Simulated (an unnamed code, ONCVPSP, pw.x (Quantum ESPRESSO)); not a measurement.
**pw.x on fcc W: one setting changed**

Potential: optimised norm-conserving Vanderbilt (ONCV), ONCVPSP 4.0.1.1 (patched build), PBE; core [Kr] 4d10 4f14, reference 5s2 5p6 5d4 6s1; waves: 5s+6s: rc 1.50 bohr, ncon 3, nbas 7, qcut 8.2 1/bohr, 2 projectors; 5p: rc 2.00 bohr, ncon 3, nbas 7, qcut 6.8 1/bohr, 3 projectors, debl 0.5 Ha; 5d: rc 2.60 bohr, ncon 4, nbas 9, qcut 4.8 1/bohr, 1 projector; local part: polynomial inside 0.95 bohr (lpopt 5, dvloc0 4 Ha); core correction: Teter function, fcfact 5.25, rcfact 1.75. In the p channel the program set the typed energies aside and used -1.864, 0.250, 0.750 Ha.

The reference run (k-mesh 14³, cutoffs 70/280 Ry, Fermi–Dirac 0.01 Ry, mixing_beta 0.4, conv_thr 1e-9, no spin) gives -0.59 GPa at 16.478 Å³/atom, where all-electron LAPW gives -0.06 GPa. This run, with its own iteration cap, changes smearing to fermi, a wrong or extreme entry chosen on purpose.

```
&control
  calculation='scf', prefix='x', pseudo_dir='./', outdir='./tmp', tstress=.true., disk_io='none'
/
&system
  ibrav=0, nat=1, ntyp=1, ecutwfc=70, ecutrho=280, nbnd=15,
  occupations='smearing', smearing='fermi', degauss=0.01
/
&electrons
  conv_thr=1e-09, mixing_beta=0.4, electron_maxstep=70
/
ATOMIC_SPECIES
W 1.0 W.UPF
CELL_PARAMETERS angstrom
  0.00000000 2.01972156 2.01972156
  2.01972156 0.00000000 2.01972156
  2.01972156 2.01972156 0.00000000
ATOMIC_POSITIONS crystal
W 0.0000 0.0000 0.0000
K_POINTS automatic
14 14 14 0 0 0
```

```bash
pw.x < W.scf.in > W.scf.out
```

How does the run end?

It stops with "set_occupations: smearing fermi unknown".

```
Error in routine  set_occupations (1):
      smearing fermi unknown
```

Run time: one of the runs behind this, made with ONCVPSP, needed 6 s (wall time) on one thread of Arm Neoverse N1. Launch command: `oncvpsp.x < W.dat > W.out`. The host was shared with other jobs. The version of Quantum ESPRESSO was 7.5.
